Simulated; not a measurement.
## 33S NMR of the central transition in SnS2 at a changed volume

Cell: an entry of the Crystallography Open Database (COD), relaxed with PBE at fixed cell and then changed (volume scaled by 1.04, ions relaxed).

```
Sn S
1.0
     3.65244    0.00000    0.00000
    -1.82622    3.16311    0.00000
     0.00000    0.00000    5.53185
Sn S
1 2
Direct
  0.00000 0.00000 0.00000
  0.66667 0.33333 0.73416
  0.33333 0.66667 0.26584
```

Atoms are numbered from 1 in the order listed; like atoms form one site, named after its first atom.

All values are calculated (DFT, PBE, plane waves and PAW, scalar-relativistic, 420 eV cutoff, Γ-centred 14×14×8 k-points, Fermi–Dirac smearing 0.02 eV), not measured.

33S has I = 3/2 and Q = -69.40 mb (Pyykkö 2018); at 23.5 T its Larmor frequency is ν₀ = 76.9 MHz. Only the quadrupole interaction is simulated: positions count from each site's isotropic chemical shift, and shift anisotropy, dipolar and J coupling are left out.

(1) Give C_Q, η, the quadrupolar product P_Q = |C_Q|(1 + η²/3)^½, the second-order isotropic shift and the breadth of the pattern (static powder) for each S site.

## Answers

(1) 

| site | first shell | C_Q (MHz) | η | P_Q (MHz) | δ_QIS (ppm) | breadth (kHz) |
| --- | --- | --- | --- | --- | --- | --- |
| S | 3 Sn at 2.57 Å | 7.25 | 0.00 | 7.25 | -222 | 88.9 |

δ_QIS = −(ν_Q²/30ν₀²)[I(I+1) − 3/4](1 + η²/3) × 10⁶ ppm with ν_Q = 3|C_Q|/[2I(2I−1)]; it falls as 1/B₀² in ppm, and the breadth as 1/B₀ in kHz.

An axis of threefold or higher order runs through S, so V_zz lies along it and η is zero.

Without spin–orbit coupling (the program notes it for Sn) the gradients can shift by some per cent, and by up to a factor of two, as the program warns.

The relaxation (3 steps) took 16 s of wall time (16 s of CPU time) and 0.57 GiB at its peak, on 1 thread of Intel Xeon 6975P-C (Granite Rapids) (x86_64; 16 cores open to the job, memory cap 3.0 GiB, no GPU), a shared host with a load of 0.6 a core.
